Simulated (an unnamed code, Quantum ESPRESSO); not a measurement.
# 2H-WS2, 1 layer in a field-effect set-up, part 2 of 7

Aim: where the induced charge goes and how the bands change when 2H-WS2, 1 layer is doped by a gate.

Quantum ESPRESSO 7.5; plane-wave DFT, PBE, GBRV ultrasoft pseudopotentials; geometry by the unnamed code with PAW datasets.

So far: Set-up; Relaxation with the unnamed code.

### Step 3. Self-consistent run: neutral sheet, no gate

The neutral sheet is the reference for densities and bands.

Level of this step: plane-wave DFT, PBE, GBRV ultrasoft pseudopotentials (Quantum ESPRESSO 7.5).

g0.in reads:

```
&control
  prefix = 'g0'
  outdir = './out'
  pseudo_dir = './pseudo'
  calculation = 'scf'
  tprnfor = .true.
  tefield = .true.
  dipfield = .true.
/
&system
  ibrav = 0
  nat = 3
  ntyp = 2
  ecutwfc = 40
  ecutrho = 200
  occupations = 'smearing'
  smearing = 'fd'
  degauss = 0.004
  edir = 3
  emaxpos = 0.215669
  eopreg = 0.01
  eamp = 0.0
  nbnd = 19
/
&electrons
  conv_thr = 1e-07
  mixing_beta = 0.4
  electron_maxstep = 120
  mixing_mode = 'local-TF'
/
ATOMIC_SPECIES
  S   32.0600  s_pbe_v1.4.uspp.F.UPF
  W   183.8400  w_pbe_v1.2.uspp.F.UPF
CELL_PARAMETERS angstrom
  3.18729138785581 -0.00000000000000 -0.00000000000000
  -1.59364569392790 2.76027531114649 0.00000000000000
  -0.00000000000000 -0.00000000000000 25.47562023240000
ATOMIC_POSITIONS crystal
  S   0.333333333333 0.666666666667 0.438311358497
  W   0.000000000000 -0.000000000000 0.500000002440
  S   0.333333333333 0.666666666667 0.561688639063
K_POINTS automatic
  12 12 1 0 0 0
```

Launch:

```sh
OMP_NUM_THREADS=1 mpirun -n 4 pw.x -nk 4 -in g0.in > g0.out
```

The program printed:

```text
Program PWSCF v.7.5 starts
[citation notice left out]

     Parallel version (MPI & OpenMP), running on       4 processor cores
     Number of MPI processes:                 4
     Threads/MPI process:                     1

     MPI processes distributed on     1 nodes
[...]
Current dimensions of program PWSCF are:
     Max number of different atomic species (ntypx) = 10
     Max number of k-points (npk) =  40000
     Max angular momentum in pseudopotentials (lmaxx) =  4
     Presently no symmetry can be used with electric field

     K-points division:     npool     =       4
     Subspace diagonalization in iterative solution of the eigenvalue problem:
     a serial algorithm will be used

     G-vector sticks info
     --------------------
     sticks:   dense  smooth     PW     G-vecs:    dense   smooth      PW
     Sum         499     397    139                72295    51529   10139

     Using Slab Decomposition

     bravais-lattice index     =            0
     lattice parameter (alat)  =       6.0231  a.u.
     unit-cell volume          =    1512.5005 (a.u.)^3
     number of atoms/cell      =            3
     number of atomic types    =            2
     number of electrons       =        26.00
     number of Kohn-Sham states=           19
     kinetic-energy cutoff     =      40.0000  Ry
     charge density cutoff     =     200.0000  Ry
     scf convergence threshold =      1.0E-07
     mixing beta               =       0.4000
     number of iterations used =            8  local-TF  mixing
     Exchange-correlation= SLA  PW   PBE  PBE
                           (   1   4   3   4   0   0   0)

     celldm(1)=   6.023108  celldm(2)=   0.000000  celldm(3)=   0.000000
     celldm(4)=   0.000000  celldm(5)=   0.000000  celldm(6)=   0.000000

     crystal axes: (cart. coord. in units of alat)
               a(1) = (   1.000000  -0.000000  -0.000000 )
               a(2) = (  -0.500000   0.866025   0.000000 )
               a(3) = (  -0.000000  -0.000000   7.992875 )

     reciprocal axes: (cart. coord. in units 2 pi/alat)
               b(1) = (  1.000000  0.577350  0.000000 )
               b(2) = (  0.000000  1.154701  0.000000 )
               b(3) = (  0.000000  0.000000  0.125111 )

     PseudoPot. # 1 for S  read from file:
     ./pseudo/s_pbe_v1.4.uspp.F.UPF
     Pseudo is Ultrasoft + core correction, Zval =  6.0
     Generated by new atomic code, or converted to UPF format
     Using radial grid of  907 points,  6 beta functions with:
                l(1) =   0
                l(2) =   0
                l(3) =   1
                l(4) =   1
                l(5) =   2
                l(6) =   2
     Q(r) pseudized with  8 coefficients,  rinner =    1.300   1.300   1.300
                                                       1.300   1.300

     PseudoPot. # 2 for W  read from file:
     ./pseudo/w_pbe_v1.2.uspp.F.UPF
     Pseudo is Ultrasoft + core correction, Zval = 14.0
     Generated by new atomic code, or converted to UPF format
     Using radial grid of  923 points,  8 beta functions with:
                l(1) =   0
                l(2) =   0
                l(3) =   0
                l(4) =   1
                l(5) =   1
                l(6) =   2
                l(7) =   2
                l(8) =   3
     Q(r) pseudized with  6 coefficients,  rinner =    1.350   1.350   1.350
                                                       1.350   1.350   1.350
                                                       1.350

     atomic species   valence    mass     pseudopotential
     S                 6.00    32.06000     S ( 1.00)
     W                14.00   183.84000     W ( 1.00)

     No symmetry found

   Cartesian axes

     site n.     atom                  positions (alat units)
         1        S      tau(   1) = (  -0.0000000   0.5773503   3.5033677  )
         2        W      tau(   2) = (   0.0000000  -0.0000000   3.9964373  )
         3        S      tau(   3) = (  -0.0000000   0.5773503   4.4895068  )

     number of k points=    74  Fermi-Dirac smearing, width (Ry)=  0.0040
                       cart. coord. in units 2pi/alat
        k(    1) = (   0.0000000   0.0000000   0.0000000), wk =   0.0138889
        k(    2) = (   0.0000000   0.0962250   0.0000000), wk =   0.0277778
        k(    3) = (   0.0000000   0.1924501   0.0000000), wk =   0.0277778
        k(    4) = (   0.0000000   0.2886751   0.0000000), wk =   0.0277778
        k(    5) = (   0.0000000   0.3849002   0.0000000), wk =   0.0277778
        k(    6) = (   0.0000000   0.4811252   0.0000000), wk =   0.0277778
        k(    7) = (   0.0000000  -0.5773503   0.0000000), wk =   0.0138889
        k(    8) = (   0.0833333   0.0481125   0.0000000), wk =   0.0277778
        k(    9) = (   0.0833333   0.1443376   0.0000000), wk =   0.0277778
        k(   10) = (   0.0833333   0.2405626   0.0000000), wk =   0.0277778
[...]
k(   74) = (  -0.5000000  -0.8660254   0.0000000), wk =   0.0138889

     Dense  grid:    72295 G-vectors     FFT dimensions: (  27,  27, 225)

     Smooth grid:    51529 G-vectors     FFT dimensions: (  25,  25, 200)

     Initial potential from superposition of free atoms

     starting charge      25.8996, renormalised to      26.0000

     negative rho (up, down):  6.042E-02 0.000E+00

     Adding external electric field

     Computed dipole along edir(3) :
        Dipole               -0.0000 Ry au,         -0.0000 Debye
        Dipole field         -0.0000 Ry au,

        Potential amp.        0.0000 Ry
        Total length         47.6605 bohr

     Starting wfcs are   21 randomized atomic wfcs

     Self-consistent Calculation

     iteration #  1     ecut=    40.00 Ry     beta= 0.40
     Davidson diagonalization with overlap
     ethr =  1.00E-02,  avg # of iterations =  4.8

     Threshold (ethr) on eigenvalues was too large:
     Diagonalizing with lowered threshold

     Davidson diagonalization with overlap
     ethr =  3.44E-04,  avg # of iterations =  2.4

     negative rho (up, down):  5.984E-02 0.000E+00

     Adding external electric field

     Computed dipole along edir(3) :
        Dipole               -0.0224 Ry au,         -0.0570 Debye
        Dipole field         -0.0002 Ry au,

        Potential amp.        0.0177 Ry
        Total length         47.6605 bohr

[...]
total energy              =    -207.51522900 Ry
     estimated scf accuracy    <       0.00152735 Ry

     iteration #  7     ecut=    40.00 Ry     beta= 0.40
[...]
negative rho (up, down):  6.213E-02 0.000E+00

[...]
Dipole               -0.1452 Ry au,         -0.3690 Debye
[...]
total energy              =    -207.51509304 Ry
     estimated scf accuracy    <       0.00142916 Ry

     iteration #  8     ecut=    40.00 Ry     beta= 0.40
[...]
negative rho (up, down):  6.193E-02 0.000E+00

[...]
Dipole               -0.1289 Ry au,         -0.3277 Debye
[...]
total energy              =    -207.51511516 Ry
     estimated scf accuracy    <       0.00050201 Ry

     iteration #  9     ecut=    40.00 Ry     beta= 0.40
[...]
negative rho (up, down):  6.190E-02 0.000E+00

[...]
Dipole               -0.0716 Ry au,         -0.1821 Debye
[...]
total energy              =    -207.51497553 Ry
     estimated scf accuracy    <       0.00038983 Ry

     iteration # 10     ecut=    40.00 Ry     beta= 0.40
[...]
negative rho (up, down):  6.290E-02 0.000E+00

[...]
Dipole               -0.0287 Ry au,         -0.0731 Debye
[...]
total energy              =    -207.51493241 Ry
     estimated scf accuracy    <       0.00023833 Ry

     iteration # 11     ecut=    40.00 Ry     beta= 0.40
[...]
negative rho (up, down):  6.326E-02 0.000E+00

[...]
Dipole               -0.0182 Ry au,         -0.0464 Debye
[...]
total energy              =    -207.51493723 Ry
     estimated scf accuracy    <       0.00007111 Ry

     iteration # 12     ecut=    40.00 Ry     beta= 0.40
[...]
negative rho (up, down):  6.327E-02 0.000E+00

[...]
Dipole               -0.0084 Ry au,         -0.0214 Debye
[...]
total energy              =    -207.51493284 Ry
     estimated scf accuracy    <       0.00003553 Ry

     iteration # 13     ecut=    40.00 Ry     beta= 0.40
[...]
negative rho (up, down):  6.314E-02 0.000E+00

[...]
Dipole               -0.0046 Ry au,         -0.0117 Debye
[...]
total energy              =    -207.51493200 Ry
     estimated scf accuracy    <       0.00000910 Ry

     iteration # 14     ecut=    40.00 Ry     beta= 0.40
[...]
negative rho (up, down):  6.291E-02 0.000E+00

[...]
Dipole               -0.0023 Ry au,         -0.0058 Debye
[...]
total energy              =    -207.51493016 Ry
     estimated scf accuracy    <       0.00000556 Ry

     iteration # 15     ecut=    40.00 Ry     beta= 0.40
[...]
negative rho (up, down):  6.285E-02 0.000E+00

[...]
Dipole               -0.0008 Ry au,         -0.0020 Debye
[...]
total energy              =    -207.51492973 Ry
     estimated scf accuracy    <       0.00000248 Ry

     iteration # 16     ecut=    40.00 Ry     beta= 0.40
[...]
negative rho (up, down):  6.279E-02 0.000E+00

[...]
Dipole               -0.0001 Ry au,         -0.0003 Debye
[...]
total energy              =    -207.51492963 Ry
     estimated scf accuracy    <       0.00000069 Ry

     iteration # 17     ecut=    40.00 Ry     beta= 0.40
[...]
negative rho (up, down):  6.282E-02 0.000E+00

[...]
Dipole               -0.0002 Ry au,         -0.0004 Debye
[...]
End of self-consistent calculation

          k = 0.0000 0.0000 0.0000 (  6361 PWs)   bands (ev):

   -75.7723 -40.0022 -39.8526 -39.8526 -16.4452 -14.8227  -8.0334  -4.5519
    -4.5519  -3.8165  -3.3277  -3.3277  -1.7547   1.1578   1.1578   1.3053
     1.3053   3.1679   3.4365

          k = 0.0000 0.0962 0.0000 (  6385 PWs)   bands (ev):

   -75.7712 -39.9982 -39.8753 -39.8579 -16.3319 -14.7808  -7.8972  -4.8488
    -4.4410  -4.2153  -3.5059  -3.1286  -1.8133   1.0301   1.0592   1.2045
     1.3692   3.4100   3.5728

          k = 0.0000 0.1925 0.0000 (  6433 PWs)   bands (ev):

   -75.7682 -39.9875 -39.9364 -39.8723 -16.0093 -14.6620  -7.5300  -5.5367
    -4.8588  -4.1355  -3.9221  -3.1185  -2.0764   0.6401   0.9864   1.0745
     1.8550   3.8562   3.9768

          k = 0.0000 0.2887 0.0000 (  6429 PWs)   bands (ev):

   -75.7642 -40.0181 -39.9724 -39.8916 -15.5300 -14.4873  -7.1621  -6.1919
    -5.5465  -4.3840  -3.7193  -3.3651  -2.5644   0.5950   0.8205   1.4281
     2.3592   4.4757   4.6208

          k = 0.0000 0.3849 0.0000 (  6476 PWs)   bands (ev):

   -75.7601 -40.0990 -39.9576 -39.9111 -14.9881 -14.2953  -7.4564  -6.1983
    -6.1886  -4.7703  -3.6277  -3.3249  -2.9025   0.8357   0.8689   1.9027
     2.7240   4.8802   5.3887

          k = 0.0000 0.4811 0.0000 (  6488 PWs)   bands (ev):

   -75.7571 -40.1577 -39.9465 -39.9250 -14.5318 -14.1410  -7.9585  -6.6552
    -6.1010  -5.0201  -3.7870  -3.0697  -2.7978   1.0091   1.2832   2.2218
     2.9198   3.9779   5.7869

[...]
the Fermi energy is    -0.7948 ev

!    total energy              =    -207.51492965 Ry
     estimated scf accuracy    <       0.00000008 Ry
     smearing contrib. (-TS)   =      -0.00000000 Ry
     internal energy E=F+TS    =    -207.51492965 Ry

     The total energy is F=E-TS. E is the sum of the following terms:
     one-electron contribution =   -1557.37016452 Ry
     hartree contribution      =     777.28889525 Ry
     xc contribution           =     -58.17451063 Ry
     ewald contribution        =     630.74085024 Ry
     electric field correction =       0.00000000 Ry

     convergence has been achieved in  17 iterations

     negative rho (up, down):  6.282E-02 0.000E+00

     Forces acting on atoms (cartesian axes, Ry/au):

     atom    1 type  1   force =     0.00000019    0.00000008   -0.00095905
     atom    2 type  2   force =    -0.00000011   -0.00000046   -0.00001208
     atom    3 type  1   force =    -0.00000009    0.00000039    0.00097113

     Total force =     0.001365     Total SCF correction =     0.000471
     SCF correction compared to forces is large: reduce conv_thr to get better values

[...]
=------------------------------------------------------------------------------=
   JOB DONE.
=------------------------------------------------------------------------------=
```

Hardware: 4 MPI ranks of Arm Neoverse V2, shared host.

This step gave:

```
free energy                          : -2823.3845 eV
Fermi energy                         : -0.7948 eV
dipole along the normal              : -8.33e-5 e·Å
valence top, on the run's zero       : -1.714 eV
conduction bottom, on the run's zero : 0.09658 eV
gap by band count                    : 1.810 eV
```

The run needed 17 iterations to bring the estimated error under 1e-07 Ry.

### Step 4. Valence density

plot_num = 0 writes the valence density.

g0.rho.in reads:

```
&inputpp
  prefix = 'g0'
  outdir = './out'
  filplot = 'g0.rho.dat'
  plot_num = 0
/
```

Launch:

```sh
OMP_NUM_THREADS=1 mpirun -n 4 pp.x -in g0.rho.in > g0.rho.out
```

The program printed:

```text
[banner, memory and clock lines left out]
Program POST-PROC v.7.5 starts

          URL

     ./out/g0.save/

     IMPORTANT: XC functional enforced from input :
     Exchange-correlation= PBE
                           (   1   4   3   4   0   0   0)
     Any further DFT definition will be discarded
     Please, verify this is what you really want

     negative rho (up, down):  6.282E-02 0.000E+00

     Adding external electric field

     Computed dipole along edir(3) :
        Dipole               -0.0002 Ry au,         -0.0004 Debye
        Dipole field         -0.0000 Ry au,

        Potential amp.        0.0001 Ry
        Total length         47.6605 bohr

     Calling punch_plot, plot_num =   0
     Writing data to file  g0.rho.dat
     Message from routine chdens:
     namelist plot not found or invalid, exiting
```

Hardware: 4 MPI ranks.

This step gave:

| Property | Result |
| --- | --- |
| electrons by integration | 26.00 e |

Mean over planes. Table of valence density, planar mean by z:

z (Å), valence density, planar mean (e/Å³) and a bar:
```
      7.5       0.00 
      8.0       0.00 
      8.5       0.00 
      9.0       0.00 
      9.5       0.01 
     10.0       0.07 ##
     10.5       0.27 #######
     11.0       0.42 ###########
     11.5       0.49 #############
     12.0       0.56 ###############
     12.5       1.15 ##############################
     13.0       1.15 ##############################
     13.5       0.55 ##############
     14.0       0.49 #############
     14.5       0.41 ###########
     15.0       0.26 #######
     15.5       0.07 ##
     16.0       0.01 
     16.5       0.00 
     17.0       0.00 
     17.5       0.00 
     18.0       0.00
```

Valence density in the ca plane at fractional y = 0.667, with atoms of S within 0.2 Å of it. It is the smooth field of the valence electrons, not physical close to the nuclei.

Ten even steps from '0' (0.0 e/Å³) to '9' (1.0 e/Å³), each cell a mean:
```
00000000000000000001122466422110000000000000
00000000000000000001122466422110000000000000
00000000000000000013454344345431000000000000
00000000000000000148997433479984100000000000
00000000000000000279879522597898200000000000
00000000000000000289879522597898200000000000
00000000000000000158998422489985100000000000
00000000000000000013554344345532000000000000
```
Columns run along c (16.0 Å, from fractional 0.16 to 0.78 of the cell), rows up along a (3.2 Å). Atoms in or near the plane, at fractional coordinates: S at (0.44, 0.33), S at (0.56, 0.33).

### Step 5. Potential by pp.x

The neutral sheet's potential is written as the reference.

g0.pot.in reads:

```
&inputpp
  prefix = 'g0'
  outdir = './out'
  filplot = 'g0.pot.dat'
  plot_num = 11
/
```

Launch:

```sh
OMP_NUM_THREADS=1 mpirun -n 4 pp.x -in g0.pot.in > g0.pot.out
```

Hardware: 4 MPI ranks.

(Continued in part 3 of 7.)

[Logs are printed without paths, hosts, clocks, repeated set-up lines and the standing remarks that a program may print on its own settings, such as how far it seeks lower states.]

[Hosts, paths, dates, database ids (printed as entryN), source tags and the programs' standing remarks are cut or masked in the printed files.]

[Maps of the electrostatic potential energy from the unnamed code leave out the sawtooth potential of an applied field or a dipole correction, so their vacuum need not be flat; planar profiles and work functions include it.]
